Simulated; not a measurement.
A relaxation of cell and atoms of BiSb on the sites of LiH (No. 225) with a plane-wave code, at the level PBEsol. It starts from a supercell of the PBEsol minimum, slightly strained and with each coordinate displaced at random by about 0.06 Å.

```yaml
crystal:
  lattice:
    - [0.0571335857, 6.3669892976, 6.3299713723]
    - [6.319419764, 0.0029387425, 6.3841662155]
    - [6.3245057848, 6.4262701616, -0.0021472784]
  atoms:
    - { symbol: Bi, position: [-0.0201480658, 0.0101028299, 0.0041414508] }
    - { symbol: Sb, position: [0.2402807044, 0.2579055805, 0.2553146384] }
    - { symbol: Bi, position: [-0.0044632316, 0.0130195931, 0.4892985509] }
    - { symbol: Sb, position: [0.2439791723, 0.2520559578, 0.7563202242] }
    - { symbol: Bi, position: [0.0068873329, 0.4967893181, -0.0055912375] }
    - { symbol: Sb, position: [0.250706384, 0.7686712951, 0.2515503485] }
    - { symbol: Bi, position: [0.008647257, 0.4939579935, 0.5029444394] }
    - { symbol: Sb, position: [0.2610565442, 0.7528972535, 0.7549950069] }
    - { symbol: Bi, position: [0.4948612577, 0.0071977466, 0.0022625112] }
    - { symbol: Sb, position: [0.7466672234, 0.2554445709, 0.2480850832] }
    - { symbol: Bi, position: [0.4864353535, 0.018011914, 0.499316991] }
    - { symbol: Sb, position: [0.7509914419, 0.2420742285, 0.745043015] }
    - { symbol: Bi, position: [0.499633525, 0.5153157943, 0.0077519794] }
    - { symbol: Sb, position: [0.7475053519, 0.7571110521, 0.2584393308] }
    - { symbol: Bi, position: [0.4997051964, 0.5025656655, 0.4961395886] }
    - { symbol: Sb, position: [0.7582035741, 0.7520317491, 0.7408847649] }
kpoints:
  mp_grid: { grid: [4, 4, 4] }
hamiltonian:
  xc: pbesol
scf:
  occupations: { method: fermi_dirac, width: 0.05 }
relax:
  f_tol: 0.01
  cell: {}
  max_steps: 120
```

The trajectory has 10 recorded frames, each with fractional positions and then forces in eV/Å along x, y and z. The last, and any step after a large change of cell, is solved on a basis re-selected at its cell; pressure is positive in compression.

Step 1: energy 0.0 meV/atom from step 1, largest force component 0.596 eV/Å, pressure -1.05 GPa; a = 8.978 Å, b = 8.983 Å, c = 9.016 Å, α = 60.43°, β = 59.35°, γ = 59.62°
```
Bi 0.9799 0.0101 0.0041    -0.350  -0.003   0.074
Sb 0.2403 0.2579 0.2553    -0.364   0.154   0.274
Bi 0.9955 0.0130 0.4893     0.283   0.125  -0.100
Sb 0.2440 0.2521 0.7563    -0.001   0.257   0.158
Bi 0.0069 0.4968 0.9944     0.472  -0.373   0.106
Sb 0.2507 0.7687 0.2516    -0.596   0.097  -0.403
Bi 0.0086 0.4940 0.5029     0.310  -0.424  -0.053
Sb 0.2611 0.7529 0.7550    -0.067  -0.058  -0.188
Bi 0.4949 0.0072 0.0023    -0.165   0.056   0.062
Sb 0.7467 0.2554 0.2481     0.070   0.356   0.182
Bi 0.4864 0.0180 0.4993    -0.383   0.090  -0.124
Sb 0.7510 0.2421 0.7450     0.505   0.186   0.387
Bi 0.4996 0.5153 0.0078    -0.194  -0.512  -0.059
Sb 0.7475 0.7571 0.2584    -0.144   0.089  -0.114
Bi 0.4997 0.5026 0.4961     0.342  -0.198  -0.073
Sb 0.7582 0.7520 0.7409     0.284   0.157  -0.128
```

Step 2: energy -21.7 meV/atom from step 1, largest force component 0.441 eV/Å, pressure +0.88 GPa; a = 8.845 Å, b = 8.883 Å, c = 8.887 Å, α = 59.98°, β = 59.94°, γ = 59.97°
```
Bi 0.9915 0.0029 0.9969     0.307  -0.139   0.108
Sb 0.2547 0.2546 0.2454     0.084   0.309  -0.036
Bi 0.9933 0.0125 0.5011    -0.043  -0.356   0.043
Sb 0.2511 0.2527 0.7568    -0.130   0.249  -0.014
Bi 0.9927 0.5153 0.9945    -0.121  -0.049  -0.255
Sb 0.2537 0.7478 0.2498     0.316   0.165   0.198
Bi 0.9937 0.5067 0.5025    -0.120  -0.102   0.052
Sb 0.2540 0.7507 0.7536     0.008   0.069   0.132
Bi 0.5029 0.0011 0.0005     0.207  -0.441  -0.112
Sb 0.7547 0.2549 0.2511    -0.075   0.250  -0.060
Bi 0.4967 0.0027 0.4965     0.300  -0.363   0.162
Sb 0.7506 0.2599 0.7515    -0.224   0.220  -0.142
Bi 0.4940 0.5178 0.9943    -0.039   0.015  -0.270
Sb 0.7496 0.7507 0.2572    -0.081   0.247   0.099
Bi 0.4883 0.5107 0.5018    -0.242  -0.210  -0.162
Sb 0.7492 0.7542 0.7535    -0.148   0.136   0.257
```

Step 3: energy -41.8 meV/atom from step 1, largest force component 0.212 eV/Å, pressure +0.42 GPa; a = 8.929 Å, b = 8.912 Å, c = 8.919 Å, α = 59.93°, β = 59.90°, γ = 60.07°
```
Bi 0.9880 0.0121 0.9967    -0.002  -0.147  -0.136
Sb 0.2595 0.2491 0.2551    -0.045   0.040   0.115
Bi 0.9858 0.0192 0.4964    -0.021  -0.019  -0.158
Sb 0.2601 0.2466 0.7555    -0.071   0.088   0.064
Bi 0.9889 0.5096 0.9950     0.085  -0.196  -0.014
Sb 0.2570 0.7510 0.2560    -0.067   0.115   0.059
Bi 0.9893 0.5122 0.4970     0.072  -0.210  -0.115
Sb 0.2575 0.7501 0.7533    -0.065   0.212   0.079
Bi 0.4875 0.0118 0.9976     0.039  -0.103  -0.045
Sb 0.7600 0.2476 0.2559    -0.051  -0.005   0.080
Bi 0.4895 0.0123 0.4924     0.054  -0.037  -0.149
Sb 0.7574 0.2501 0.7567    -0.019   0.119   0.104
Bi 0.4865 0.5153 0.9962     0.084  -0.180  -0.045
Sb 0.7595 0.7470 0.2541    -0.048   0.193   0.088
Bi 0.4863 0.5101 0.4958     0.115  -0.080  -0.005
Sb 0.7581 0.7512 0.7533    -0.060   0.209   0.078
```

Problem. Estimate where the relaxation ends.

Solution.
Step 4 (rejected): energy -41.2 meV/atom from step 1, largest force component 0.602 eV/Å, pressure +0.63 GPa; a = 9.073 Å, b = 8.912 Å, c = 8.961 Å, α = 60.00°, β = 59.54°, γ = 60.39°
```
Bi 0.9827 0.0185 0.9945    -0.107   0.236  -0.133
Sb 0.2671 0.2446 0.2615    -0.061  -0.543   0.029
Bi 0.9781 0.0204 0.4947     0.004   0.403  -0.090
Sb 0.2697 0.2420 0.7537     0.054  -0.503   0.047
Bi 0.9809 0.5118 0.9938     0.050   0.275   0.071
Sb 0.2641 0.7485 0.2609    -0.180  -0.332  -0.032
Bi 0.9779 0.5213 0.4913     0.045   0.434  -0.119
Sb 0.2649 0.7453 0.7556    -0.065  -0.178   0.025
Bi 0.4736 0.0217 0.9933    -0.031   0.602   0.033
Sb 0.7665 0.2420 0.2585     0.007  -0.381   0.062
Bi 0.4810 0.0173 0.4919    -0.096   0.503  -0.139
Sb 0.7662 0.2431 0.7612     0.040  -0.335   0.121
Bi 0.4772 0.5163 0.9951     0.107   0.224   0.082
Sb 0.7708 0.7427 0.2524     0.033  -0.408   0.021
Bi 0.4818 0.5146 0.4915     0.157   0.329   0.047
Sb 0.7686 0.7449 0.7571     0.044  -0.327  -0.025
```

Step 5: energy -49.9 meV/atom from step 1, largest force component 0.144 eV/Å, pressure +0.26 GPa; a = 9.043 Å, b = 8.899 Å, c = 8.926 Å, α = 59.90°, β = 59.69°, γ = 60.32°
```
Bi 0.9830 0.0136 0.9981     0.025  -0.020  -0.138
Sb 0.2640 0.2482 0.2537    -0.071  -0.043   0.118
Bi 0.9817 0.0172 0.4980     0.031   0.053  -0.144
Sb 0.2647 0.2463 0.7530    -0.066  -0.015   0.096
Bi 0.9831 0.5118 0.9970     0.091  -0.044  -0.051
Sb 0.2626 0.7495 0.2542    -0.099   0.001   0.077
Bi 0.9831 0.5138 0.4981     0.087  -0.052  -0.120
Sb 0.2635 0.7484 0.7521    -0.077   0.055   0.091
Bi 0.4817 0.0139 0.9986     0.051   0.016  -0.073
Sb 0.7645 0.2468 0.2541    -0.067  -0.064   0.104
Bi 0.4835 0.0138 0.4957     0.053   0.045  -0.143
Sb 0.7631 0.2484 0.7548    -0.045  -0.001   0.121
Bi 0.4817 0.5150 0.9980     0.091  -0.040  -0.069
Sb 0.7648 0.7466 0.2522    -0.057   0.041   0.103
Bi 0.4822 0.5122 0.4971     0.119   0.019  -0.055
Sb 0.7638 0.7495 0.7521    -0.068   0.049   0.084
```

Step 6: energy -55.0 meV/atom from step 1, largest force component 0.075 eV/Å, pressure +0.22 GPa; a = 9.205 Å, b = 8.862 Å, c = 8.867 Å, α = 59.64°, β = 60.07°, γ = 60.68°
```
Bi 0.9786 0.0134 0.0021     0.049   0.036  -0.061
Sb 0.2681 0.2485 0.2493    -0.063  -0.056   0.054
Bi 0.9784 0.0141 0.5022     0.055   0.049  -0.058
Sb 0.2681 0.2478 0.7488    -0.050  -0.048   0.056
Bi 0.9784 0.5131 0.0016     0.064   0.039  -0.041
Sb 0.2676 0.7488 0.2494    -0.074  -0.043   0.047
Bi 0.9782 0.5138 0.5017     0.066   0.039  -0.054
Sb 0.2682 0.7482 0.7487    -0.060  -0.031   0.049
Bi 0.4778 0.0140 0.0019     0.053   0.054  -0.047
Sb 0.7683 0.2477 0.2495    -0.061  -0.058   0.055
Bi 0.4785 0.0136 0.5015     0.046   0.052  -0.062
Sb 0.7679 0.2484 0.7497    -0.058  -0.046   0.056
Bi 0.4781 0.5139 0.0019     0.067   0.036  -0.043
Sb 0.7683 0.7479 0.2485    -0.051  -0.038   0.052
Bi 0.4783 0.5131 0.5015     0.075   0.049  -0.044
Sb 0.7682 0.7488 0.7487    -0.060  -0.037   0.041
```

Step 7: energy -55.4 meV/atom from step 1, largest force component 0.093 eV/Å, pressure +0.03 GPa; a = 9.301 Å, b = 8.864 Å, c = 8.857 Å, α = 59.71°, β = 60.46°, γ = 60.94°
```
Bi 0.9742 0.0132 0.0066    -0.032   0.050   0.091
Sb 0.2718 0.2487 0.2443     0.033  -0.034  -0.068
Bi 0.9750 0.0118 0.5066    -0.018   0.018   0.093
Sb 0.2714 0.2490 0.7444     0.051  -0.043  -0.051
Bi 0.9744 0.5139 0.0066    -0.045   0.055   0.048
Sb 0.2724 0.7484 0.2440     0.048  -0.042  -0.071
Bi 0.9741 0.5136 0.5060    -0.046   0.065   0.073
Sb 0.2723 0.7483 0.7448     0.048  -0.067  -0.080
Bi 0.4745 0.0134 0.0059    -0.028   0.046   0.070
Sb 0.7717 0.2489 0.2443     0.037  -0.019  -0.062
Bi 0.4739 0.0134 0.5073    -0.050   0.032   0.092
Sb 0.7722 0.2484 0.7441     0.025  -0.050  -0.074
Bi 0.4749 0.5130 0.0063    -0.044   0.063   0.056
Sb 0.7713 0.7493 0.2446     0.032  -0.055  -0.082
Bi 0.4749 0.5136 0.5065    -0.054   0.037   0.042
Sb 0.7720 0.7482 0.7446     0.043  -0.057  -0.076
```

Step 8: energy -57.1 meV/atom from step 1, largest force component 0.017 eV/Å, pressure -0.05 GPa; a = 9.175 Å, b = 8.856 Å, c = 8.868 Å, α = 60.00°, β = 61.11°, γ = 61.03°
```
Bi 0.9761 0.0130 0.0077    -0.001   0.015   0.009
Sb 0.2702 0.2490 0.2431    -0.002  -0.011  -0.011
Bi 0.9761 0.0129 0.5076     0.002   0.011   0.013
Sb 0.2702 0.2488 0.7434    -0.002  -0.017  -0.008
Bi 0.9762 0.5132 0.0074     0.000   0.017   0.007
Sb 0.2702 0.7488 0.2434    -0.003  -0.013  -0.012
Bi 0.9762 0.5129 0.5076     0.001   0.016   0.009
Sb 0.2702 0.7490 0.7432    -0.002  -0.015  -0.010
Bi 0.4762 0.0128 0.0075     0.004   0.016   0.012
Sb 0.7701 0.2492 0.2431     0.000  -0.008  -0.010
Bi 0.4762 0.0130 0.5075     0.002   0.010   0.011
Sb 0.7702 0.2488 0.7434    -0.003  -0.015  -0.008
Bi 0.4762 0.5130 0.0074     0.004   0.015   0.007
Sb 0.7701 0.7489 0.2435    -0.001  -0.015  -0.007
Bi 0.4763 0.5129 0.5077     0.002   0.011   0.007
Sb 0.7702 0.7489 0.7433    -0.001  -0.016  -0.009
```

Step 9: energy -57.2 meV/atom from step 1, largest force component 0.003 eV/Å, pressure +0.01 GPa; a = 9.159 Å, b = 8.862 Å, c = 8.861 Å, α = 59.99°, β = 61.06°, γ = 61.05°
```
Bi 0.9765 0.0131 0.0077    -0.002   0.002   0.002
Sb 0.2699 0.2488 0.2432     0.002  -0.001  -0.002
Bi 0.9765 0.0131 0.5077    -0.001   0.001   0.003
Sb 0.2698 0.2487 0.7432     0.002  -0.003  -0.002
Bi 0.9765 0.5131 0.0077    -0.001   0.002   0.002
Sb 0.2699 0.7488 0.2432     0.001  -0.001  -0.003
Bi 0.9765 0.5131 0.5077    -0.002   0.002   0.002
Sb 0.2699 0.7488 0.7432     0.002  -0.001  -0.002
Bi 0.4765 0.0131 0.0077    -0.001   0.002   0.002
Sb 0.7698 0.2488 0.2432     0.001   0.000  -0.002
Bi 0.4765 0.0131 0.5077    -0.002   0.001   0.003
Sb 0.7698 0.2488 0.7432     0.001  -0.002  -0.002
Bi 0.4765 0.5131 0.0077    -0.001   0.001   0.002
Sb 0.7698 0.7488 0.2432     0.001  -0.002  -0.001
Bi 0.4766 0.5131 0.5077    -0.001   0.001   0.001
Sb 0.7698 0.7488 0.7432     0.002  -0.001  -0.002
```

Step 10: energy -57.2 meV/atom from step 1, largest force component 0.003 eV/Å, pressure +0.01 GPa; a = 9.159 Å, b = 8.862 Å, c = 8.861 Å, α = 59.99°, β = 61.06°, γ = 61.05°
```
Bi 0.9765 0.0131 0.0077    -0.002   0.002   0.002
Sb 0.2699 0.2488 0.2432     0.002  -0.001  -0.002
Bi 0.9765 0.0131 0.5077    -0.001   0.001   0.003
Sb 0.2698 0.2487 0.7432     0.002  -0.003  -0.002
Bi 0.9765 0.5131 0.0077    -0.001   0.002   0.002
Sb 0.2699 0.7488 0.2432     0.001  -0.001  -0.003
Bi 0.9765 0.5131 0.5077    -0.001   0.002   0.002
Sb 0.2699 0.7488 0.7432     0.002  -0.001  -0.002
Bi 0.4765 0.0131 0.0077    -0.001   0.002   0.002
Sb 0.7698 0.2488 0.2432     0.001   0.000  -0.002
Bi 0.4765 0.0131 0.5077    -0.002   0.001   0.003
Sb 0.7698 0.2488 0.7432     0.001  -0.002  -0.002
Bi 0.4765 0.5131 0.0077    -0.001   0.001   0.002
Sb 0.7698 0.7488 0.2432     0.001  -0.002  -0.001
Bi 0.4766 0.5131 0.5077    -0.001   0.001   0.001
Sb 0.7698 0.7488 0.7432     0.002  -0.001  -0.002
```

In 9 steps the volume changed by +0.9 %; between the first SCF and the last, each on a basis chosen for its cell, the energy fell by 57.2 meV an atom. Final cell: space group R3m (No. 160), trigonal; conventional cell a = 4.431 Å, c = 11.393 Å, 32.28 Å³ an atom. Bi has 6 Sb at 3.00–3.39 Å; Sb has 6 Bi at 3.00–3.39 Å.

It took 4.7 min on 1 × NVIDIA H100 80GB HBM3 with 2 threads of AMD EPYC 7R13 Processor (Zen 3) (shared host), load about 1.5 per core; peak host memory 1.2 GiB.

(Calculated; spin-unpolarised; the phase may be known or hypothetical.)
